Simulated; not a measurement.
Structures of P3W: which is lowest?

Plane-wave DFT with scalar-relativistic PAW potentials, cutoff 420 eV, Γ-centred meshes chosen by cell and gap, Gaussian smearing with energies taken to zero width. Every cell was relaxed (cell and atoms) in a run of its own, within the symmetry of its start. Functional: PBE.

Relaxed structures (starts from databases or built by putting these elements on another compound's sites):
A. Pm-3m, 4 atoms in the computed cell, a = 3.852 Å; sites (symmetry × multiplicity) P 4/mm.m × 3, W m-3m × 1; start: built
B. P6_3/mmc, 8 atoms in the computed cell, a = 5.643 Å, c = 4.450 Å; sites (symmetry × multiplicity) P mm2 × 6, W -6m2 × 2; start: built
C. P6/mmm, 4 atoms in the computed cell, a = 4.386 Å, c = 4.726 Å; sites (symmetry × multiplicity) P -6m2 × 2 + 6/mmm × 1, W 6/mmm × 1; start: built
D. Fm-3m, 4 atoms in the computed cell, a = 6.056 Å; sites (symmetry × multiplicity) P -43m × 8 + m-3m × 4, W m-3m × 4; start: built

Question: Rank them by energy. Could pressure change the order?

Answer:
| structure | group | E − E(lowest) (meV/atom) | V (Å³/atom) | gap on mesh (eV) |
| --- | --- | --- | --- | --- |
| C | P6/mmm | 0.0 | 19.68 | 0.00 |
| D | Fm-3m | 89 | 13.88 | 0.00 |
| B | P6_3/mmc | 157 | 15.34 | 0.00 |
| A | Pm-3m | 437 | 14.29 | 0.00 |

C is lowest, 89 meV/atom under D. D is denser by 5.80 Å³/atom, so pressure favours it: ΔE/ΔV, with ΔE in eV and 1 eV/Å³ = 160.2 GPa, gives about 2.4 GPa for equal enthalpy if both cells were rigid, a rough figure since the two compress differently. Other structures may lie lower than all of these, and vibrations aren't counted.

Spin-orbit coupling is left out, which matters for the bands of heavy elements.

Timing: 4 timed runs behind this (PBE cell relaxation; inputs of 4 to 8 atoms) took 9.2 to 69 s of wall time each, on one thread of Intel Xeon 6975P-C (Granite Rapids). Launch command: `dft run input.yaml --threads 1 --pin off --max-ram 2560MiB --backend cpu --events-out ev --progress --plain --runs-dir out`. The hosts were shared, and the program was a development build.
